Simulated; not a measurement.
# WS2: the cell at several levels of theory

How does the equilibrium cell of a WS2 bilayer, stacking AA depend on the functional? It is relaxed with PBE-D3(BJ), r2SCAN+rVV10 and PBE-D4. This is a trial cell built on a prototype, not taken from a measured structure, and it needn't be the compound's ground state.

The runs shown are made with an electronic-structure code. PAW datasets, plane waves, zero pressure. The structure was generated, not taken from experiment, and needn't be the ground state; spin polarisation is off.

### Step 1. The system as given

The sheet's in-plane cell has a = 3.601 Å, b = 3.601 Å (γ = 120.0°), and its outermost atoms lie 10.05 Å apart along the normal. Near W stand 6 S at 2.72 Å; near S stand 3 W at 2.72 Å and 1 S at 3.02 Å; near S stand 3 W at 2.72 Å.

Structure file:

```
W S
1.0
     3.60136    0.00000    0.00000
    -1.80068    3.11887    0.00000
     0.00000    0.00000   28.00000
W S
2 4
Direct
  0.33333 0.66667 0.38333
  0.33333 0.66667 0.61667
  0.66667 0.33333 0.44612
  0.66667 0.33333 0.32053
  0.66667 0.33333 0.67947
  0.66667 0.33333 0.55388
```
Periodic in the plane only; c spans the vacuum.

### Step 2. PBE-D3(BJ): cell and atoms

input.yaml reads:

```yaml
crystal:
  lattice:
    - [3.60135678, 0.0, 0.0]
    - [-1.80067839, 3.1188664596, 0.0]
    - [0.0, 0.0, 28.0]
  atoms:
    - { symbol: W, position: [0.3333333333, 0.6666666667, 0.3833252614] }
    - { symbol: S, position: [0.6666666667, 0.3333333333, 0.4461160714] }
    - { symbol: S, position: [0.6666666667, 0.3333333333, 0.3205344514] }
    - { symbol: W, position: [0.3333333333, 0.6666666667, 0.6166747386] }
    - { symbol: S, position: [0.6666666667, 0.3333333333, 0.6794655486] }
    - { symbol: S, position: [0.6666666667, 0.3333333333, 0.5538839286] }
  periodic: [true, true, false]
kpoints:
  mp_grid: { grid: [12, 12, 1] }
hamiltonian:
  xc: pbe
  dispersion: d3bj
scf:
  occupations: { method: fermi_dirac, width: 0.02 }
relax:
  f_tol: 0.005
  cell: {}
```

Started as:

```console
$ dft run input.yaml --threads 4 --pin off --max-ram 7372MiB --backend cpu --events-out ev --progress --plain --runs-dir out
```

The log of the run:

```text
Warning: crystal.periodic: the lattice vector that does not repeat stood 0.000° off the slab's normal, 28.000 Å along it as the deck builds it. The run solves the slab on a vector along the normal, 43.900 Å long, with every atom where it was (on the deck's vector they left 17.95 Å outside them, and the widest stretch free of ions among them is 3.02 Å). A fractional position that the run reports is one of the run's cell, which starts as this one, and not of the deck's: it goes into a deck with that cell's vectors. The slab on that cell runs as it stands in a deck that lists each atom with its symbol and moment, types crystal.periodic and leaves out crystal.checkpoint, crystal.saddle_side, crystal.structure_sha256, crystal.space_group, crystal.setting, crystal.reduce_to_primitive, crystal.supercell, crystal.defects and each atom's wyckoff. Where those keys changed the vectors of the plane, lay the indices of each lattice_plane and lattice_line anew on these rows. Along the normal they count this vector already. An outside_sphere can name other atoms there (type this run's as sites). In the order of the run's atom list the slab is: crystal.lattice: [[3.60135678, 0.0, 0.0], [-1.80067839, 3.1188664596, 0.0], [0.0, -0.0, 43.9001414432]]; position: [0.3333333332999999, 0.6666666667, 0.2444891284254057]; position: [0.6666666667, 0.3333333333, 0.2845378075913889]; position: [0.6666666667, 0.3333333333, 0.20444044925942248]; position: [0.3333333332999999, 0.6666666667, 0.3933220284299241]; position: [0.6666666667, 0.3333333333, 0.43337070759590735]; position: [0.6666666667, 0.3333333333, 0.35327334926394094];
Warning: RAYON_NUM_THREADS=4 ignored (pool sized by the plan → 4); use --threads N
crystal.periodic: the lattice vector that does not repeat stood 0.000° off the slab's normal, 28.000 Å along it as the deck builds it. The run solves the slab on a vector along the normal, 43.900 Å long, with every atom where it was (on the deck's vector they left 17.95 Å outside them, and the widest stretch free of ions among them is 3.02 Å). A fractional position that the run reports is one of the run's cell, which starts as this one, and not of the deck's: it goes into a deck with that cell's vectors. The slab on that cell runs as it stands in a deck that lists each atom with its symbol and moment, types crystal.periodic and leaves out crystal.checkpoint, crystal.saddle_side, crystal.structure_sha256, crystal.space_group, crystal.setting, crystal.reduce_to_primitive, crystal.supercell, crystal.defects and each atom's wyckoff. Where those keys changed the vectors of the plane, lay the indices of each lattice_plane and lattice_line anew on these rows. Along the normal they count this vector already. An outside_sphere can name other atoms there (type this run's as sites). In the order of the run's atom list the slab is: crystal.lattice: [[3.60135678, 0.0, 0.0], [-1.80067839, 3.1188664596, 0.0], [0.0, -0.0, 43.9001414432]]; position: [0.3333333332999999, 0.6666666667, 0.2444891284254057]; position: [0.6666666667, 0.3333333333, 0.2845378075913889]; position: [0.6666666667, 0.3333333333, 0.20444044925942248]; position: [0.3333333332999999, 0.6666666667, 0.3933220284299241]; position: [0.6666666667, 0.3333333333, 0.43337070759590735]; position: [0.6666666667, 0.3333333333, 0.35327334926394094];
Engine: dft, x86_64-unknown-linux-gnu
Pseudopotentials: kind: paw
Pseudopotential: W, paw, valence charge 14, recommended cutoff 420 eV (normal), W.paw
Pseudopotential: S, paw, valence charge 6, recommended cutoff 420 eV (normal), S.paw
Functional definition: PBE
  parameter kappa = 0.804
  parameter beta = 0.06672455060314922
  exchange = pbe_x(kappa = kappa, mu = beta*pi^2/3)
  correlation = pbe_c(beta = beta)
Crystal: 6 atoms, lattice volume = 493.093 Å³
Basis set: ecut = 420 eV, 9483 PW (Γ), exchange–correlation on 50×50×600 points (8 copies of the dense FFT grid, shifted against one another)
Bands: 32, of which v1, the nominal top of the filled ones, is band 26 counted from 1 (25 counted from 0)
Symmetry: 12 space group operations
Space group: P-6m2 (ITA 187), of the structure as read, at distance tolerance 7.9e-5 Å
k-points: 19 of 144 (time reversal used)
Non-local potential: W, projectors of the file, l = 0: 3, l = 1: 2, l = 2: 2, l = 3: 1
Non-local potential: S, projectors of the file, l = 0: 2, l = 1: 2, l = 2: 2
PAW form: soft (Blöchl's): semilocal exchange-correlation on the pseudo side does not see the compensation charge
PAW one-centre angular grid: W, 590 points (default); XC on 64 Gauss nodes
PAW one-centre angular grid: S, 110 points (default); XC on 64 Gauss nodes
Initial density: superposition of atomic densities (neutral atoms: chi_scale 0, normalization atom), corrected by the library's trained network
Initial wavefunctions: pseudopotential atomic-orbital guess
Functional: x = pbe(κ = 0.804, μ = 0.2195149727645171), c = pbe(β = 0.06672455060314922)
SCF iter   1: F=—  HF=-24379.480815 eV  |F-HF|=—  |Δ(HF+E_count)|=         —  Δρ=3.32e-3  dr2=1.35e-1  ethr=1.77e-3  ⟨swp⟩=11.0  Hψ=3848  notcnv=0
preconditioner: auto → Resta (q_TF=auto, 1.875 Å⁻¹)  ε∞=3.5  [insulator: Δε(μ)=0.642 eV  Ē_g=6.296 eV  σ=0.020 eV  W_gap=1.00  n_scr=26 (ndim 8)  ℏωp=10.0 eV  f_vac=0.690  D(μ)=0.00/eV (n_scr^D=0)  ε∞_Penn≈3.5  vacuum switching on, ρ_ref=2.9e-3 e/Å³]
SCF iter   2: F=—  HF=-24379.495862 eV  |F-HF|=—  |Δ(HF+E_count)|=   1.50e-2  Δρ=3.35e-3  dr2=1.51e-1  ethr=2.59e-4  ⟨swp⟩=3.6  Hψ=1338  notcnv=0  defer=21
SCF iter   3: F=—  HF=-24379.478164 eV  |F-HF|=—  |Δ(HF+E_count)|=   1.77e-2  Δρ=1.10e-3  dr2=2.90e-3  ethr=2.59e-4  ⟨swp⟩=2.2  Hψ=898  notcnv=0  defer=21
SCF iter   4: F=—  HF=-24379.482834 eV  |F-HF|=—  |Δ(HF+E_count)|=   4.67e-3  Δρ=3.83e-4  dr2=2.34e-3  ethr=5.58e-6  ⟨swp⟩=2.9  Hψ=1429  notcnv=0  defer=21
SCF iter   5: F=—  HF=-24379.482625 eV  |F-HF|=—  |Δ(HF+E_count)|=   2.09e-4  Δρ=1.61e-4  dr2=5.82e-4  ethr=4.51e-6  ⟨swp⟩=2.6  Hψ=950  notcnv=0  defer=21
SCF iter   6: F=—  HF=-24379.482578 eV  |F-HF|=—  |Δ(HF+E_count)|=   4.74e-5  Δρ=8.88e-5  dr2=1.09e-4  ethr=1.12e-6  ⟨swp⟩=2.9  Hψ=1063  notcnv=0  defer=21
SCF iter   7: F=—  HF=-24379.482565 eV  |F-HF|=—  |Δ(HF+E_count)|=   1.28e-5  Δρ=1.82e-5  dr2=3.77e-6  ethr=2.09e-7  ⟨swp⟩=2.4  Hψ=852  notcnv=0  defer=21
SCF iter   8: F=—  HF=-24379.482639 eV  |F-HF|=—  |Δ(HF+E_count)|=   7.38e-5  Δρ=4.28e-6  dr2=1.67e-7  ethr=7.24e-9  ⟨swp⟩=2.9  Hψ=1242  notcnv=0  defer=21
SCF iter   9: F=—  HF=-24379.482639 eV  |F-HF|=—  |Δ(HF+E_count)|=   4.57e-9  Δρ=2.78e-6  dr2=1.18e-7  ethr=1.92e-10  ⟨swp⟩=6.6  Hψ=2778  notcnv=0
SCF iter  10: F=-24379.482639 eV  HF=-24379.482639 eV  |F-HF|=7.44e-9  |Δ(HF+E_count)|=   1.24e-8  Δρ=7.23e-7  dr2=9.46e-9  ethr=1.92e-10  ⟨swp⟩=4.6  Hψ=1923  notcnv=0
WARN: dispersion: an atom stands within reach of a switch of its C6 between two reference coordination numbers of its element: through that C6 alone, e_disp changes by 0.025 eV or more while the distances to its neighbours run over a stretch of 0.05 Å that contains this geometry (sites counted from 0 in the run's list of atoms or, in a supercell that it derives, in that cell's: here a list of 6) — site 0 (W): coordination number 6.223 (about 5.76 to 6.68 with every neighbour 0.05 Å farther or nearer), switch near 6.422 between the references 1.929 (weight 1.00) and 10.915 (weight 0.00), e_disp changing by some 0.10 eV; site 3 (W): coordination number 6.223 (about 5.76 to 6.68 with every neighbour 0.05 Å farther or nearer), switch near 6.422 between the references 1.929 (weight 1.00) and 10.915 (weight 0.00), e_disp changing by some 0.10 eV; some 0.21 eV in sum. This is how the published method behaves, and the energy and the forces stay consistent. Where you compare this geometry's total energy with another's, compare their components.e_disp too, and, where the geometries are yours to choose, keep both on one side of the switch, which a site's coordination number tells: a relaxation that ends in reach of it can search the other side under relax.adjacent_minimum: search, except where no move that the cell, the constraints and the symmetry allow carries the atom there
SCF 1 converged in 10 iterations: F = -24379.482639 eV  dr2 = 9.46e-9
relax step   1: F+E_penalty+E_count = -24379.48263868 eV  Δ(F+E_penalty+E_count) = +0.000e0 eV  max|allowed force component| = 3.901e0 eV/Å  Δτ_max = 0.0000 Å  P = -36.216 N/m  Ω = 493.093 Å³  fix = [c, alpha, beta]  reactions: c -0.000 N/m  (10 SCF iters, dr2 threshold 1.00e-7 eV, accepted)
[... from here on, the SCF cycles and remarks between the steps are left out ...]
relax step   2: F+E_penalty+E_count = -24382.47188556 eV  Δ(F+E_penalty+E_count) = -2.989e0 eV  max|allowed force component| = 1.616e0 eV/Å  Δτ_max = 0.1950 Å  P = -30.929 N/m  Ω = 471.375 Å³  energy of the carried Pulay correction = +5.443e-4 eV  fix = [c, alpha, beta]  reactions: c -0.000 N/m  (8 SCF iters, dr2 threshold 6.00e-7 eV, accepted)
relax step   3: F+E_penalty+E_count = -24384.22148699 eV  Δ(F+E_penalty+E_count) = -1.750e0 eV  max|allowed force component| = 7.834e-1 eV/Å  Δτ_max = 0.1002 Å  P = -14.905 N/m  Ω = 425.887 Å³  energy of the carried Pulay correction = +1.768e-3 eV  fix = [c, alpha, beta]  reactions: c -0.000 N/m  (8 SCF iters, dr2 threshold 6.00e-7 eV, accepted)
relax step   4: F+E_penalty+E_count = -24384.90439352 eV  Δ(F+E_penalty+E_count) = -6.829e-1 eV  max|allowed force component| = 1.733e-1 eV/Å  Δτ_max = 0.1034 Å  P = -0.919 N/m  Ω = 382.402 Å³  energy of the carried Pulay correction = +3.057e-3 eV  fix = [c, alpha, beta]  reactions: c -0.000 N/m  (8 SCF iters, dr2 threshold 6.00e-7 eV, accepted)
relax step   5: F+E_penalty+E_count = -24384.90687649 eV  Δ(F+E_penalty+E_count) = -2.483e-3 eV  max|allowed force component| = 6.390e-2 eV/Å  Δτ_max = 0.1734 Å  P = +0.036 N/m  Ω = 378.456 Å³  energy of the carried Pulay correction = +3.181e-3 eV  fix = [c, alpha, beta]  reactions: c +0.000 N/m  (9 SCF iters, dr2 threshold 6.00e-7 eV, accepted)
relax step   6: F+E_penalty+E_count = -24384.91249709 eV  Δ(F+E_penalty+E_count) = -5.621e-3 eV  max|allowed force component| = 4.056e-2 eV/Å  Δτ_max = 0.0683 Å  P = -0.033 N/m  Ω = 378.971 Å³  energy of the carried Pulay correction = +3.165e-3 eV  fix = [c, alpha, beta]  reactions: c -0.000 N/m  (8 SCF iters, dr2 threshold 2.55e-7 eV, accepted)
relax step   7: F+E_penalty+E_count = -24384.91318799 eV  Δ(F+E_penalty+E_count) = -6.909e-4 eV  max|allowed force component| = 1.144e-2 eV/Å  Δτ_max = 0.0507 Å  P = +0.028 N/m  Ω = 378.871 Å³  energy of the carried Pulay correction = +3.168e-3 eV  fix = [c, alpha, beta]  reactions: c +0.000 N/m  (9 SCF iters, dr2 threshold 1.03e-7 eV, accepted)
relax step   8: F+E_penalty+E_count = -24384.91340984 eV  Δ(F+E_penalty+E_count) = -2.219e-4 eV  max|allowed force component| = 1.859e-3 eV/Å  Δτ_max = 0.0141 Å  P = +0.014 N/m  Ω = 378.956 Å³  energy of the carried Pulay correction = +3.165e-3 eV  fix = [c, alpha, beta]  reactions: c +0.000 N/m  (8 SCF iters, dr2 threshold 8.17e-9 eV, accepted)
relax step   9: F+E_penalty+E_count = -24384.91064765 eV  Δ(F+E_penalty+E_count) = +2.762e-3 eV  max|allowed force component| = 2.334e-3 eV/Å  Δτ_max = 0.0000 Å  P = +0.008 N/m  Ω = 378.956 Å³  fix = [c, alpha, beta]  reactions: c +0.000 N/m  stress off target by 7.56e-3 N/m on what of the cell is left free  SCF on the basis re-selected at this cell (its energy is not comparable with the rows above)  (8 SCF iters)
basis re-selected at this cell: Δ(F+E_penalty+E_count) = +2.762e-3 eV, ΔP = -0.006 N/m vs the last step (what re-selecting the basis moved, of the pressure what is left beyond the Pulay correction that the steps carried, after the strain that the cell walked since its last selection, with what the two solves' SCF thresholds leave and, on support functions, any second-order correction that the steps lacked; it is no measure of the basis error at this ecutwfc). The dense FFT grid was sized anew with the basis: this SCF ran on 24×24×300 points, the steps before it on 25×25×300, so part of this shift can come from that change (see relax.cell in the input reference). This SCF's stress stands 7.56e-3 N/m from its target on what of the cell is left free (relax.cell.stress_2d_tol is 5.00e-2 N/m) and its largest allowed force component is 2.33e-3 eV/Å (relax.f_tol is 5.00e-3 eV/Å): within both
SCF converged after 8 iterations
Free energy (F): -24384.910648 eV
Harris-Foulkes:  -24384.910648 eV  (|F-HF|=1.46e-10)
Internal energy: -24384.910648 eV  (E = F + TS)
E sigma→0 (E₀):  -24384.910648 eV
Fermi energy:    -4.690782 eV
--- Per-component energies (eV) ---
  E_band       = -1244.503021
  E_kinetic    = 1333.278512
  E_local      = -199367.877676  (includes V_loc(G=0)·N_el)
  E_nonlocal   = 114.676108
  E_hartree    = 98887.981779
  E_xc         = -924.546261
  E_vxc        = -830.333640  (∫ρ·V_xc dr)
  E_paw        = -19526.284883  (= ΣΔE_a)
  E_vpaw       = -270.209612  (= ΣTr[D̂ρ^β])
  E_aug_tail   = -0.000125  (compensation charges beyond the density's cutoff)
  E_ewald      = 95099.962531
  E_disp       = -2.100632  (pairwise vdW)
  E_smearing   = -0.000000  (= −TS)
  E_closure    = 0.000000  (closes the sum)
  Σ components = -24384.910648   (vs F -24384.910648, Δ=0.00e0)
--- Forces (eV/Å), atoms counted from 1 ---
  atom   1  W     -0.00000000     0.00000000    -0.00076122
  atom   2  S      0.00000000     0.00000000     0.00157265
  atom   3  S     -0.00000000     0.00000000    -0.00233393
  atom   4  W      0.00000000     0.00000000     0.00076122
  atom   5  S     -0.00000000     0.00000000     0.00233393
  atom   6  S     -0.00000000     0.00000000    -0.00157265
  max |Σ_I F_I| component: 6.01e-17 eV/Å
--- 2D stress c σ (N/m, compression-positive) ---
        0.007557      -0.000000      -0.000000
       -0.000000       0.007557      -0.000000
       -0.000000      -0.000000       0.000000
  P = ½ c Tr σ = 0.0076 N/m
--- Relaxed structure (8 steps of the walk, 8 accepted, 1 SCFs on fresh bases) ---
  F+E_penalty+E_count = -24384.91064765 eV   max|allowed force component| = 2.334e-3 eV/Å   (the final SCF, on the basis selected at the relaxed cell)
  cell:  # Å, volume = 378.9561 Å³
    - [3.157157157559615, -2.4658032419074793e-17, 2.124875255450123e-80]
    - [-1.5785785787798075, 2.734178302186496, 2.650162227576763e-80]
    - [2.5901994709612558e-79, 5.225733800459225e-79, 43.9001414432]
  atoms:
    - { symbol: W, position: [0.33333333333333337, 0.6666666666666667, 0.2429916222190333] }
    - { symbol: S, position: [0.6666666666666667, 0.3333333333333335, 0.278862837780448] }
    - { symbol: S, position: [0.6666666666666667, 0.3333333333333335, 0.20707741797842874] }
    - { symbol: W, position: [0.33333333333333337, 0.6666666666666667, 0.3948195346362963] }
    - { symbol: S, position: [0.6666666666666667, 0.3333333333333335, 0.4307337388769011] }
    - { symbol: S, position: [0.6666666666666667, 0.3333333333333335, 0.3589483190748817] }
```

Run time: 2.9 min. Hardware: 4 threads of Intel Xeon at 2.50GHz (Skylake/Cascade Lake), shared host; peak memory 0.88 GiB.

Ionic steps:

```csv
step,energy change (meV/atom),largest force (eV/Å),area (Å²/atom)
1,0.0,3.9007,1.872
2,-498.2,1.6159,1.790
3,-789.8,0.7834,1.617
4,-903.6,0.1733,1.452
5,-904.0,0.0639,1.437
6,-905.0,0.0406,1.439
7,-905.1,0.0114,1.438
8,-905.1,0.0019,1.439
9,-904.7,0.0023,1.439
```

The table lists every geometry solved, with passes on a fresh basis, whose energies don't compare exactly with the rows above.

|  | before | after | change |
| --- | --- | --- | --- |
| a (Å) | 3.601 | 3.157 | -12.33 % |
| area (Å²/atom) | 1.872 | 1.439 | -23.15 % |
| shortest distance (Å) | 2.723 | 2.409 | -11.54 % |
| thickness (Å) | 10.050 | 9.819 | -0.232 Å |

(Part 1 of 2 ends here.)
